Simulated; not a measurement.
**LaTl3 (AuCu3 type): zero-pressure volume and bulk modulus with RPBE + D4**

What volume and stiffness does RPBE + D4 give for LaTl3 (AuCu3 type)?

Method: DFT RPBE + D4, scalar-relativistic, plane waves, PAW.

1 further run of the same task is left out (it didn't finish).

**1. Starting point**

The structure is cubic, space group Pm-3m (No. 221). Conventional cell: a = 4.799 Å, b = 4.799 Å, c = 4.799 Å, α = 90.00°, β = 90.00°, γ = 90.00°. La (site symmetry m-3m) has 12 Tl at 3.39 Å as nearest neighbours. Tl (site symmetry 4/mmm) is surrounded by 4 La at 3.39 Å and 8 Tl at 3.39 Å.

Structure file:

```
La Tl
1.0
     4.79900    0.00000    0.00000
     0.00000    4.79900    0.00000
     0.00000    0.00000    4.79900
La Tl
1 3
Direct
  0.00000 0.00000 0.00000
  0.00000 0.50000 0.50000
  0.50000 0.50000 0.00000
  0.50000 0.00000 0.50000
```

An earlier run on this cell at PBE gave 3.42 GPa at 27.631 Å³/atom (6×6×6 mesh), a metal on this mesh. The cell is compressed at this level.

**2. At the given cell**

input.yaml

```yaml
crystal:
  lattice:
    - [4.7989986337, 0.0, 0.0]
    - [0.0, 4.7989986337, 0.0]
    - [0.0, 0.0, 4.7989986337]
  atoms:
    - { symbol: La, position: [0.0, 0.0, 0.0] }
    - { symbol: Tl, position: [0.0, 0.5, 0.5] }
    - { symbol: Tl, position: [0.5, 0.5, 0.0] }
    - { symbol: Tl, position: [0.5, 0.0, 0.5] }
basis:
  ecutwfc: 420
  ecutrho_ratio: 4
kpoints:
  mp_grid: { grid: [6, 6, 6] }
hamiltonian:
  xc: rpbe
  dispersion: d4
scf:
  occupations: { method: gaussian, width: 0.05 }
output:
  forces: true
  stress: true
  eigenvalues: true
```

Command:

```sh
> dft run input.yaml --threads 4 --pin off --max-ram 6144MiB --backend cpu --events-out ev --progress --plain --runs-dir out
```

Log, cut to the lines that bear on the results:

```text
Warning: RAYON_NUM_THREADS=4 ignored (pool sized by the plan → 4); use --threads N
[...]
Pseudopotentials: kind: paw
Pseudopotential: La, paw, valence charge 11, recommended cutoff 420 eV (normal), La.paw
Pseudopotential: Tl, paw, valence charge 13, recommended cutoff 420 eV (normal), Tl.paw
Functional definition: RPBE
[...]
Crystal: 4 atoms, lattice volume = 110.523 Å³
Basis set: ecut = 420 eV, 2109 PW (Γ), exchange–correlation on 72×72×72 points (8 copies of the dense FFT grid, shifted against one another)
Bands: 30, of which v1, the nominal top of the filled ones, is band 25 counted from 1 (24 counted from 0)
Symmetry: 48 space group operations
Space group: Pm-3m (ITA 221), of the structure as read, at distance tolerance 4.8e-5 Å
k-points: 20 of 216
[...]
SCF iter   1: F=—  HF=-40640.588937 eV  |F-HF|=—  |Δ(HF+E_count)|=         —  Δρ=2.65e-3  dr2=1.40e-2  ethr=1.77e-3  ⟨swp⟩=4.8  Hψ=2455  notcnv=0
[...]
SCF iter   6: F=-40640.584719 eV  HF=-40640.584719 eV  |F-HF|=2.55e-10  |Δ(HF+E_count)|=   5.91e-8  Δρ=3.55e-6  dr2=1.40e-8  ethr=2.00e-10  ⟨swp⟩=8.0  Hψ=2726  notcnv=0
[...]
SCF converged after 6 iterations
Free energy (F): -40640.584719 eV
[...]
E sigma→0 (E₀):  -40640.583566 eV
Entropy (-TS):   -0.002305 eV (-0.576 meV/atom)
Fermi energy:    12.115307 eV
[...]
--- Forces (eV/Å), atoms counted from 1 ---
  atom   1  La    -0.00000000     0.00000000     0.00000000
  atom   2  Tl     0.00000000    -0.00000000     0.00000000
  atom   3  Tl    -0.00000000     0.00000000    -0.00000000
  atom   4  Tl    -0.00000000    -0.00000000     0.00000000
[...]
--- Stress (GPa, compression-positive) ---
        1.952691       0.000000       0.000000
       -0.000000       1.952691       0.000000
        0.000000       0.000000       1.952691
  P = ⅓ Tr σ = 1.9527 GPa (19.527 kbar)
--- Band table (eV; the first three rows and the last of 20) ---
[...]
```

Run time: 0.73 s. Hardware: 4 threads of Intel Xeon 6975P-C (Granite Rapids), shared host; peak memory 0.49 GiB.

Read off: volume 27.631 Å³/atom, pressure 1.95 GPa, no gap.

**3. Stepping to 27.990 Å³/atom**

input.yaml, as its differences from that of step 2:

```diff
@@ -2,5 +2,5 @@
   lattice:
-    - [4.7989986337, 0.0, 0.0]
-    - [0.0, 4.7989986337, 0.0]
-    - [0.0, 0.0, 4.7989986337]
+    - [4.8197332746, 0.0, 0.0]
+    - [0.0, 4.8197332746, 0.0]
+    - [0.0, 0.0, 4.8197332746]
   atoms:
```

Command:

```sh
> dft run input.yaml --threads 4 --pin off --max-ram 6144MiB --backend cpu --events-out ev --progress --plain --runs-dir out
```

Log, cut to the lines that bear on the results:

```text
Warning: RAYON_NUM_THREADS=4 ignored (pool sized by the plan → 4); use --threads N
[...]
[... 4 set-up lines as earlier in the session ...]
[...]
Crystal: 4 atoms, lattice volume = 111.962 Å³
Basis set: ecut = 420 eV, 2109 PW (Γ), exchange–correlation on 72×72×72 points (8 copies of the dense FFT grid, shifted against one another)
Bands: 30, of which v1, the nominal top of the filled ones, is band 25 counted from 1 (24 counted from 0)
[... 2 set-up lines as earlier in the session ...]
k-points: 20 of 216
[...]
SCF iter   1: F=—  HF=-40640.603213 eV  |F-HF|=—  |Δ(HF+E_count)|=         —  Δρ=2.61e-3  dr2=1.36e-2  ethr=1.77e-3  ⟨swp⟩=4.8  Hψ=2456  notcnv=0
[...]
SCF iter   6: F=-40640.599015 eV  HF=-40640.599015 eV  |F-HF|=7.93e-9  |Δ(HF+E_count)|=   1.14e-9  Δρ=4.13e-6  dr2=1.56e-8  ethr=2.00e-10  ⟨swp⟩=8.1  Hψ=2813  notcnv=0
[...]
SCF converged after 6 iterations
Free energy (F): -40640.599015 eV
[...]
E sigma→0 (E₀):  -40640.597854 eV
Entropy (-TS):   -0.002321 eV (-0.580 meV/atom)
Fermi energy:    11.929684 eV
[...]
--- Forces (eV/Å), atoms counted from 1 ---
  atom   1  La     0.00000000     0.00000000    -0.00000000
  atom   2  Tl     0.00000000     0.00000000    -0.00000000
  atom   3  Tl     0.00000000     0.00000000     0.00000000
  atom   4  Tl     0.00000000    -0.00000000    -0.00000000
[...]
--- Stress (GPa, compression-positive) ---
        1.242351      -0.000000       0.000000
        0.000000       1.242351       0.000000
        0.000000       0.000000       1.242351
  P = ⅓ Tr σ = 1.2424 GPa (12.424 kbar)
--- Band table (eV; the first three rows and the last of 20) ---
[...]
```

It took 0.75 s on 4 threads of Intel Xeon 6975P-C (Granite Rapids), shared host; peak memory 0.5 GiB.

Read off: volume 27.990 Å³/atom, pressure 1.24 GPa, no gap.

**4. Stepping to 28.688 Å³/atom**

input.yaml, as its differences from that of step 3:

```diff
@@ -2,5 +2,5 @@
   lattice:
-    - [4.8197332746, 0.0, 0.0]
-    - [0.0, 4.8197332746, 0.0]
-    - [0.0, 0.0, 4.8197332746]
+    - [4.8594262906, 0.0, 0.0]
+    - [0.0, 4.8594262906, 0.0]
+    - [0.0, 0.0, 4.8594262906]
   atoms:
```

Command:

```sh
> dft run input.yaml --threads 4 --pin off --max-ram 6144MiB --backend cpu --events-out ev --progress --plain --runs-dir out
```

Log, cut to the lines that bear on the results:

```text
Warning: RAYON_NUM_THREADS=4 ignored (pool sized by the plan → 4); use --threads N
[...]
[... 4 set-up lines as earlier in the session ...]
[...]
Crystal: 4 atoms, lattice volume = 114.751 Å³
Basis set: ecut = 420 eV, 2205 PW (Γ), exchange–correlation on 72×72×72 points (8 copies of the dense FFT grid, shifted against one another)
Bands: 30, of which v1, the nominal top of the filled ones, is band 25 counted from 1 (24 counted from 0)
[... 1 set-up line as earlier in the session ...]
Space group: Pm-3m (ITA 221), of the structure as read, at distance tolerance 4.9e-5 Å
k-points: 20 of 216
[...]
SCF iter   1: F=—  HF=-40640.613997 eV  |F-HF|=—  |Δ(HF+E_count)|=         —  Δρ=2.54e-3  dr2=1.25e-2  ethr=1.77e-3  ⟨swp⟩=5.0  Hψ=2446  notcnv=0
[...]
SCF iter   6: F=-40640.609660 eV  HF=-40640.609660 eV  |F-HF|=6.58e-9  |Δ(HF+E_count)|=   2.11e-8  Δρ=3.98e-6  dr2=1.58e-8  ethr=2.00e-10  ⟨swp⟩=8.3  Hψ=2850  notcnv=0
[...]
SCF converged after 6 iterations
Free energy (F): -40640.609660 eV
[...]
E sigma→0 (E₀):  -40640.608473 eV
Entropy (-TS):   -0.002374 eV (-0.593 meV/atom)
Fermi energy:    11.583141 eV
[...]
--- Forces (eV/Å), atoms counted from 1 ---
  atom   1  La    -0.00000000     0.00000000     0.00000000
  atom   2  Tl     0.00000000     0.00000000     0.00000000
  atom   3  Tl    -0.00000000     0.00000000    -0.00000000
  atom   4  Tl    -0.00000000    -0.00000000    -0.00000000
[...]
--- Stress (GPa, compression-positive) ---
        0.011561       0.000000       0.000000
        0.000000       0.011561       0.000000
        0.000000       0.000000       0.011561
  P = ⅓ Tr σ = 0.0116 GPa (0.116 kbar)
--- Band table (eV; the first three rows and the last of 20) ---
[...]
```

Wall time 0.73 s (4 threads of Intel Xeon 6975P-C (Granite Rapids), shared host); peak memory 0.49 GiB.

In short: volume 28.688 Å³/atom, pressure 0.01 GPa, no gap.

**5. Volume × 0.98 of the new zero**

input.yaml, as its differences from that of step 4:

```diff
@@ -2,5 +2,5 @@
   lattice:
-    - [4.8594262906, 0.0, 0.0]
-    - [0.0, 4.8594262906, 0.0]
-    - [0.0, 0.0, 4.8594262906]
+    - [4.8268117086, 0.0, 0.0]
+    - [0.0, 4.8268117086, 0.0]
+    - [0.0, 0.0, 4.8268117086]
   atoms:
```

Command:

```sh
> dft run input.yaml --threads 4 --pin off --max-ram 6144MiB --backend cpu --events-out ev --progress --plain --runs-dir out
```

Log, cut to the lines that bear on the results:

```text
Warning: RAYON_NUM_THREADS=4 ignored (pool sized by the plan → 4); use --threads N
[...]
[... 4 set-up lines as earlier in the session ...]
[...]
Crystal: 4 atoms, lattice volume = 112.456 Å³
Basis set: ecut = 420 eV, 2205 PW (Γ), exchange–correlation on 72×72×72 points (8 copies of the dense FFT grid, shifted against one another)
Bands: 30, of which v1, the nominal top of the filled ones, is band 25 counted from 1 (24 counted from 0)
[... 2 set-up lines as earlier in the session ...]
k-points: 20 of 216
[...]
SCF iter   1: F=—  HF=-40640.606570 eV  |F-HF|=—  |Δ(HF+E_count)|=         —  Δρ=2.60e-3  dr2=1.34e-2  ethr=1.77e-3  ⟨swp⟩=4.8  Hψ=2457  notcnv=0
[...]
SCF iter   6: F=-40640.602511 eV  HF=-40640.602511 eV  |F-HF|=7.31e-9  |Δ(HF+E_count)|=   2.76e-9  Δρ=4.33e-6  dr2=1.73e-8  ethr=2.00e-10  ⟨swp⟩=8.3  Hψ=2810  notcnv=0
[...]
SCF converged after 6 iterations
Free energy (F): -40640.602511 eV
[...]
E sigma→0 (E₀):  -40640.601346 eV
Entropy (-TS):   -0.002330 eV (-0.582 meV/atom)
Fermi energy:    11.867056 eV
[...]
--- Forces (eV/Å), atoms counted from 1 ---
  atom   1  La    -0.00000000     0.00000000    -0.00000000
  atom   2  Tl     0.00000000    -0.00000000    -0.00000000
  atom   3  Tl     0.00000000     0.00000000     0.00000000
  atom   4  Tl    -0.00000000    -0.00000000     0.00000000
[...]
--- Stress (GPa, compression-positive) ---
        1.010819      -0.000000       0.000000
        0.000000       1.010819       0.000000
        0.000000       0.000000       1.010819
  P = ⅓ Tr σ = 1.0108 GPa (10.108 kbar)
--- Band table (eV; the first three rows and the last of 20) ---
[...]
```

Wall time 0.74 s (4 threads of Intel Xeon 6975P-C (Granite Rapids), shared host); peak memory 0.48 GiB.

In short: volume 28.114 Å³/atom, pressure 1.01 GPa, a metal on this mesh.

**6. Volume × 1.02 of the new zero**

input.yaml, as its differences from that of step 5:

```diff
@@ -2,5 +2,5 @@
   lattice:
-    - [4.8268117086, 0.0, 0.0]
-    - [0.0, 4.8268117086, 0.0]
-    - [0.0, 0.0, 4.8268117086]
+    - [4.8916088596, 0.0, 0.0]
+    - [0.0, 4.8916088596, 0.0]
+    - [0.0, 0.0, 4.8916088596]
   atoms:
```

Command:

```sh
> dft run input.yaml --threads 4 --pin off --max-ram 6144MiB --backend cpu --events-out ev --progress --plain --runs-dir out
```

Log, cut to the lines that bear on the results:

```text
Warning: RAYON_NUM_THREADS=4 ignored (pool sized by the plan → 4); use --threads N
[...]
[... 4 set-up lines as earlier in the session ...]
[...]
Crystal: 4 atoms, lattice volume = 117.046 Å³
Basis set: ecut = 420 eV, 2301 PW (Γ), exchange–correlation on 72×72×72 points (8 copies of the dense FFT grid, shifted against one another)
Bands: 30, of which v1, the nominal top of the filled ones, is band 25 counted from 1 (24 counted from 0)
[... 2 set-up lines as earlier in the session ...]
k-points: 20 of 216
[...]
SCF iter   1: F=—  HF=-40640.608341 eV  |F-HF|=—  |Δ(HF+E_count)|=         —  Δρ=2.47e-3  dr2=1.15e-2  ethr=1.77e-3  ⟨swp⟩=5.1  Hψ=2409  notcnv=0
[...]
SCF iter   6: F=-40640.603363 eV  HF=-40640.603363 eV  |F-HF|=3.22e-9  |Δ(HF+E_count)|=   2.18e-8  Δρ=3.88e-6  dr2=1.83e-8  ethr=2.00e-10  ⟨swp⟩=8.3  Hψ=2825  notcnv=0
[...]
SCF converged after 6 iterations
Free energy (F): -40640.603363 eV
[...]
E sigma→0 (E₀):  -40640.602153 eV
Entropy (-TS):   -0.002419 eV (-0.605 meV/atom)
Fermi energy:    11.310272 eV
[...]
--- Forces (eV/Å), atoms counted from 1 ---
  atom   1  La    -0.00000000     0.00000000     0.00000000
  atom   2  Tl     0.00000000     0.00000000     0.00000000
  atom   3  Tl    -0.00000000    -0.00000000    -0.00000000
  atom   4  Tl    -0.00000000    -0.00000000    -0.00000000
[...]
--- Stress (GPa, compression-positive) ---
       -0.872611       0.000000       0.000000
       -0.000000      -0.872611       0.000000
        0.000000       0.000000      -0.872611
  P = ⅓ Tr σ = -0.8726 GPa (-8.726 kbar)
--- Band table (eV; the first three rows and the last of 20) ---
[...]
```

It took 0.75 s on 4 threads of Intel Xeon 6975P-C (Granite Rapids), shared host; peak memory 0.5 GiB.

Read off: volume 29.261 Å³/atom, pressure -0.87 GPa, no gap.

**7. Volume × 0.96 of the new zero**

input.yaml, as its differences from that of step 6:

```diff
@@ -2,5 +2,5 @@
   lattice:
-    - [4.8916088596, 0.0, 0.0]
-    - [0.0, 4.8916088596, 0.0]
-    - [0.0, 0.0, 4.8916088596]
+    - [4.7937503169, 0.0, 0.0]
+    - [0.0, 4.7937503169, 0.0]
+    - [0.0, 0.0, 4.7937503169]
   atoms:
```

Command:

```sh
> dft run input.yaml --threads 4 --pin off --max-ram 6144MiB --backend cpu --events-out ev --progress --plain --runs-dir out
```

Log, cut to the lines that bear on the results:

```text
Warning: RAYON_NUM_THREADS=4 ignored (pool sized by the plan → 4); use --threads N
[...]
[... 4 set-up lines as earlier in the session ...]
[...]
Crystal: 4 atoms, lattice volume = 110.161 Å³
Basis set: ecut = 420 eV, 2109 PW (Γ), exchange–correlation on 72×72×72 points (8 copies of the dense FFT grid, shifted against one another)
Bands: 30, of which v1, the nominal top of the filled ones, is band 25 counted from 1 (24 counted from 0)
[... 2 set-up lines as earlier in the session ...]
k-points: 20 of 216
[...]
SCF iter   1: F=—  HF=-40640.584375 eV  |F-HF|=—  |Δ(HF+E_count)|=         —  Δρ=2.66e-3  dr2=1.41e-2  ethr=1.77e-3  ⟨swp⟩=4.8  Hψ=2459  notcnv=0
[...]
SCF iter   6: F=-40640.580091 eV  HF=-40640.580091 eV  |F-HF|=1.16e-10  |Δ(HF+E_count)|=   6.43e-8  Δρ=3.58e-6  dr2=1.44e-8  ethr=2.00e-10  ⟨swp⟩=8.0  Hψ=2753  notcnv=0
[...]
SCF converged after 6 iterations
Free energy (F): -40640.580091 eV
[...]
E sigma→0 (E₀):  -40640.578939 eV
Entropy (-TS):   -0.002304 eV (-0.576 meV/atom)
Fermi energy:    12.162812 eV
[...]
--- Forces (eV/Å), atoms counted from 1 ---
  atom   1  La    -0.00000000    -0.00000000    -0.00000000
  atom   2  Tl     0.00000000     0.00000000     0.00000000
  atom   3  Tl     0.00000000    -0.00000000     0.00000000
  atom   4  Tl     0.00000000    -0.00000000    -0.00000000
[...]
--- Stress (GPa, compression-positive) ---
        2.140268      -0.000000       0.000000
        0.000000       2.140268       0.000000
        0.000000       0.000000       2.140268
  P = ⅓ Tr σ = 2.1403 GPa (21.403 kbar)
--- Band table (eV; the first three rows and the last of 20) ---
[...]
```

Wall time 0.68 s (4 threads of Intel Xeon 6975P-C (Granite Rapids), shared host); peak memory 0.5 GiB.

Read off: volume 27.540 Å³/atom, pressure 2.14 GPa, metallic.

**8. Volume × 1.04 of the new zero**

input.yaml, as its differences from that of step 7:

```diff
@@ -2,5 +2,5 @@
   lattice:
-    - [4.7937503169, 0.0, 0.0]
-    - [0.0, 4.7937503169, 0.0]
-    - [0.0, 0.0, 4.7937503169]
+    - [4.9233734435, 0.0, 0.0]
+    - [0.0, 4.9233734435, 0.0]
+    - [0.0, 0.0, 4.9233734435]
   atoms:
```

Command:

```sh
> dft run input.yaml --threads 4 --pin off --max-ram 6144MiB --backend cpu --events-out ev --progress --plain --runs-dir out
```

Log, cut to the lines that bear on the results:

```text
Warning: RAYON_NUM_THREADS=4 ignored (pool sized by the plan → 4); use --threads N
[...]
[... 4 set-up lines as earlier in the session ...]
[...]
Crystal: 4 atoms, lattice volume = 119.341 Å³
Basis set: ecut = 420 eV, 2325 PW (Γ), exchange–correlation on 72×72×72 points (8 copies of the dense FFT grid, shifted against one another)
Bands: 30, of which v1, the nominal top of the filled ones, is band 25 counted from 1 (24 counted from 0)
[... 2 set-up lines as earlier in the session ...]
k-points: 20 of 216
[...]
SCF iter   1: F=—  HF=-40640.589615 eV  |F-HF|=—  |Δ(HF+E_count)|=         —  Δρ=2.43e-3  dr2=1.07e-2  ethr=1.77e-3  ⟨swp⟩=5.0  Hψ=2396  notcnv=0
[...]
SCF iter   6: F=-40640.585166 eV  HF=-40640.585166 eV  |F-HF|=4.69e-9  |Δ(HF+E_count)|=   3.30e-9  Δρ=4.27e-6  dr2=2.50e-8  ethr=2.00e-10  ⟨swp⟩=8.5  Hψ=2840  notcnv=0
[...]
SCF converged after 6 iterations
Free energy (F): -40640.585166 eV
[...]
E sigma→0 (E₀):  -40640.583935 eV
Entropy (-TS):   -0.002463 eV (-0.616 meV/atom)
Fermi energy:    11.047815 eV
[...]
--- Forces (eV/Å), atoms counted from 1 ---
  atom   1  La    -0.00000000     0.00000000    -0.00000000
  atom   2  Tl     0.00000000    -0.00000000    -0.00000000
  atom   3  Tl     0.00000000     0.00000000    -0.00000000
  atom   4  Tl    -0.00000000    -0.00000000     0.00000000
[...]
--- Stress (GPa, compression-positive) ---
       -1.654461       0.000000       0.000000
        0.000000      -1.654461       0.000000
        0.000000       0.000000      -1.654461
  P = ⅓ Tr σ = -1.6545 GPa (-16.545 kbar)
--- Band table (eV; the first three rows and the last of 20) ---
[...]
```

Wall time 0.75 s (4 threads of Intel Xeon 6975P-C (Granite Rapids), shared host); peak memory 0.5 GiB.

Result: volume 29.835 Å³/atom, pressure -1.65 GPa, metallic.

**9. Energy and pressure against volume**

Energies have the smearing extrapolated to zero and count from the lowest point.

```csv
volume (Å³/atom),energy (meV/atom),pressure (GPa)
27.540,7.38,2.14
28.114,1.78,1.01
28.688,0.00,0.01
29.261,1.58,-0.87
29.835,6.13,-1.65
```

volume (Å³/atom), energy (meV/atom) and a bar:
```
    27.54        7.4 ##############################
    28.11        1.8 #######
    28.69        0.0 
    29.26        1.6 ######
    29.84        6.1 #########################
```

**10. Results**

| quantity | value |
| --- | --- |
| V0 | 28.693 Å³/atom |
| B0 | 47 GPa |
| gap on the mesh | none (metal) |
| dispersion energy | -580 meV/atom |
| time in all | 5.1 s |

RPBE + D4 puts the minimum at 28.69 Å³/atom, +3.8 % from the cell given, which stood at 3.4 GPa under PBE, with a bulk modulus of 47 GPa. The PAW datasets were made for PBE. Spin–orbit coupling is left out, though the cell holds Tl; in elements this heavy it can shift levels and gaps by tenths of an eV.
